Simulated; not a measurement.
**Gradients around a point defect in TiO2 with an O vacancy**

Defect: an O vacancy, cell charge +2, 35 atoms; a supercell of TiO2 (rutile type, P4_2/mnm) built from a computed structure from the Materials Project (it need not be an observed phase), with the ions relaxed around the defect (PBE).

Space group Pmm2 (No. 25); a = 6.5052, b = 8.8776, c = 6.5052 Å.

```csv
site,Wyckoff,site symmetry,x,y,z
Ti1,2g,m..,0.0000,0.8115,0.4740
Ti3,1b,mm2,0.0000,0.5000,0.5089
Ti4,2h,m..,0.5000,0.8344,0.9966
Ti6,1d,mm2,0.5000,0.5000,0.0180
Ti7,1a,mm2,0.0000,0.0000,0.0468
Ti8,2g,m..,0.0000,0.3331,0.9852
Ti10,1c,mm2,0.5000,0.0000,0.4971
Ti11,2h,m..,0.5000,0.3335,0.5117
O13,2g,m..,0.0000,0.3313,0.6882
O15,1c,mm2,0.5000,0.0000,0.1983
O16,2h,m..,0.5000,0.3310,0.1982
O18,4i,1,0.7026,0.8357,0.5061
O20,2f,.m.,0.6970,0.5000,0.5027
O21,4i,1,0.1908,0.8390,0.9927
O23,2f,.m.,0.1935,0.5000,0.9930
O30,1a,mm2,0.0000,0.0000,0.3300
O31,2g,m..,0.0000,0.3401,0.2962
O33,1c,mm2,0.5000,0.0000,0.8060
O34,2h,m..,0.5000,0.3331,0.8062
```

One atom of each set is listed; the run and its k-mesh use a cell of 35 atoms with edges of 6.51, 6.51, 8.88 Å.

The vacancy sits at fractional position (0.0000, 0.0000, 0.6957).

All values are calculated (DFT, r2SCAN, plane waves and PAW, scalar-relativistic, 500 eV cutoff, Γ-centred 3×3×2 k-points, Fermi–Dirac smearing 0.01 eV, cell charge +2), not measured.

Conventions: |V_zz| ≥ |V_yy| ≥ |V_xx|, η = (V_xx − V_yy)/V_zz, C_Q = eQV_zz/h.

Moments used: Q(47Ti) = 302.0 mb; Q(17O) = -25.58 mb.

The last gradient column comes from a run on the pure host: its own cell of 6 atoms at the same lattice, r2SCAN, 7×7×11 k-points, ions relaxed with PBE. Small differences can come from the two k-meshes.

Problem. What gradients do the nuclei at and around the defect feel?

Solution. The run is not spin-polarised.

```tsv
site	atoms alike	distance (Å)	to the next image (Å)	V_zz (10²¹ V/m²)	η	C_Q (MHz)	V_zz (η) in the pure host
Ti1	2	2.21	5.33	8.85	0.21	64.6	-2.09 (0.18)
Ti7	1	2.28	4.22	8.15	0.33	59.5	-2.09 (0.18)
O30	1	2.38	4.13	-4.29	0.91	2.65	-2.67 (0.89)
O21	4	2.71	4.95	-1.82	0.95	1.13	-2.67 (0.89)
O18	4	2.72	4.95	-3.17	0.85	1.96	-2.67 (0.89)
O13	2	2.94	5.94	-3.25	0.74	2.01	-2.67 (0.89)
O33	1	3.33	3.33	2.55	0.84	-1.58	-2.67 (0.89)
Ti10	1	3.50	3.50	-0.64	0.41	-4.70	-2.09 (0.18)
Ti8	2	3.51	5.49	-3.47	0.52	-25.3	-2.09 (0.18)
O16	2	5.45	5.45	2.16	0.63	-1.34	-2.67 (0.89)
Ti6	1	5.89	5.89	-3.08	0.31	-22.5	-2.09 (0.18)
```

The nearest sites are listed, then the nearest (where missing) and the farthest of each element: 11 of 19 sites, with |V_zz| up to 3.39 on the others.

Against the pure host, among the host's own atoms, the gradient tensor moves most on Ti1 at 2.21 Å, by 8.86 along its most changed direction (V_zz from -2.09 to 8.85, now along another axis); on Ti6, the farthest listed (5.89 Å), it moves by 0.99. On Ti1, Ti7, O33 and O16 the largest value lies along another axis than in the host, so the two V_zz can't be compared directly.

The defect repeats with the cell of 35 atoms, so it feels its images. O33, Ti10, O16 and Ti6 lie about as near to a second image as to the first, so V_zz and η there (zeros too) aren't those beside a lone defect. A uniform background compensates the cell's charge. Where η is near 1 the sign of V_zz means little.

Of two timed runs behind this (inputs of 6 to 35 atoms), the shorter took 21 s of wall time and the longer 3.6 min, on one thread of Arm Neoverse V1 or Arm Neoverse V2. Launch command: `dft run input.yaml --threads 1 --pin off --max-ram 3072MiB --backend cpu --events-out ev --progress --plain --runs-dir out`. The machines were shared, so the times are rough. The program was a development build.
